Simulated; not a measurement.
**PaAs2 (UAs2 type): other levels of theory at one geometry**

An exercise on one series of results from a longer session: the logs are not shown, and one member is left open.

Program: an electronic-structure code. Level of theory: DFT at several levels, plane waves, PAW. These are calculated values, not measurements.

4 further runs of the same task are left out: 1 for a known fault of the program, 2 that didn't finish, 1 set aside as unsound or not needed.

### Starting point

It takes space group P4/nmm (No. 129, tetragonal). The conventional cell has a = 4.012 Å, b = 4.012 Å, c = 8.238 Å, α = 90.00°, β = 90.00°, γ = 90.00°. Pa (site symmetry 4mm) is surrounded by 9 As at 2.92 to 3.05 Å. As (site symmetry 4mm) has 5 Pa at 2.92 to 2.96 Å as nearest neighbours. As (site symmetry -4m2) has 4 As at 2.84 Å and 4 Pa at 3.05 Å as nearest neighbours.

Structure file:

```
CELL_PARAMETERS angstrom
4.01248 0.00000 0.00000
0.00000 4.01248 0.00000
0.00000 0.00000 8.23832
ATOMIC_POSITIONS crystal
Pa 0.50000 0.00000 0.27954
Pa 0.00000 0.50000 0.72046
As 0.50000 0.00000 0.63914
As 0.00000 0.50000 0.36086
As 0.00000 0.00000 0.00000
As 0.50000 0.50000 0.00000
```

An earlier run at PBE+U (U_eff = 2 eV on Pa 5f) left this cell at 22.106 Å³/atom and 0.00 GPa (6×6×4 mesh), metallic, no moment left.

Levels to run: PBE+U with U = 6 eV on Pa 5f; PBE+U with U = 3 eV on Pa 5f; PBE+U with U = 7 eV on Pa 5f; PBE+U+SOC with U = 2 eV on Pa 5f, moments along [001]. Hardware: 4 threads of Intel Xeon 6975P-C (Granite Rapids), shared host.

The first run:

File input.yaml:

```yaml
crystal:
  lattice:
    - [4.0124819101, 0.0, 0.0]
    - [0.0, 4.0124819101, 0.0]
    - [0.0, 0.0, 8.2383215064]
  atoms:
    - { symbol: Pa, position: [0.5, 0.0, 0.2795358977], spin: 0.05 }
    - { symbol: Pa, position: [0.0, 0.5, 0.7204641023], spin: 0.05 }
    - { symbol: As, position: [0.5, 0.0, 0.6391420862] }
    - { symbol: As, position: [0.0, 0.5, 0.3608579138] }
    - { symbol: As, position: [0.0, 0.0, 0.0] }
    - { symbol: As, position: [0.5, 0.5, 0.0] }
basis:
  ecutwfc: 420
  ecutrho_ratio: 4
kpoints:
  mp_grid: { grid: [6, 6, 4] }
hamiltonian:
  xc: pbe
  hubbard: { sites: [{ species: Pa, l: f, u_eff: 6.0 }] }
scf:
  occupations: { method: gaussian, width: 0.05 }
  lower_state_search: "off"
output:
  forces: true
  stress: true
  eigenvalues: true
  populations: true
  hubbard: { sites: [{ species: Pa, l: f }] }
  dos: { projected: true, de: 0.02 }
magnetization:
  spin_polarized: true
checkpoint:
  read: start.run
  write: ck
  compress: false
  write_wavefunctions: false
  write_every: 100000
```

start.run holds the state of a PBE+U run on this cell.

Launch:

```sh
> dft run input.yaml --threads 4 --pin off --max-ram 8192MiB --backend cpu --events-out ev --progress --plain --runs-dir out
```

Among the steps run: PBE+U with U = 6 eV on Pa 5f; PBE+U with U = 3 eV on Pa 5f; PBE+U with U = 7 eV on Pa 5f; Seeding on a coarse mesh: PBE+U+SOC with U = 2 eV on Pa 5f, moments along [001]; PBE+U+SOC with U = 2 eV on Pa 5f, moments along [001].

One table of the session follows, with a row left open; its other results are not shown here.

```
                                                level  pressure (GPa)
                         PBE+U with U = 2 eV on Pa 5f             0.0
                         PBE+U with U = 3 eV on Pa 5f             0.5
                         PBE+U with U = 6 eV on Pa 5f               ?
                         PBE+U with U = 7 eV on Pa 5f             2.9
PBE+U+SOC with U = 2 eV on Pa 5f, moments along [001]             0.3
```

Estimate the missing values for PBE+U with U = 6 eV on Pa 5f.

**Answer.** pressure (GPa): 2.2. In the column «pressure (GPa)» it lies between PBE+U with U = 3 eV on Pa 5f (0.5) and PBE+U with U = 7 eV on Pa 5f (2.9).

The pressure runs from 0.0 GPa (PBE+U with U = 2 eV on Pa 5f) to 2.9 GPa (PBE+U with U = 7 eV on Pa 5f); a negative pressure means that level wants a smaller cell, a positive one a larger cell. Total energies of different levels have different zeros and can't be compared.

Caveats from the session: Warnings in the runs' records: seeded moment not kept, filled band counts differ across k points, stress scf threshold loose, stability check not made.

Timing: 6 timed runs behind this (inputs of 6 atoms) took 8.7 to 43 s of wall time each (median 21 s), on 4 threads of Intel Xeon 6975P-C (Granite Rapids). Of these: PBE+U single point (3 runs), 8.7 to 9.4 s each; PBE+U single point with spin-orbit coupling (2 runs), 32 s each. This isn't a like-for-like benchmark. The machines were shared, and the program was a development build.
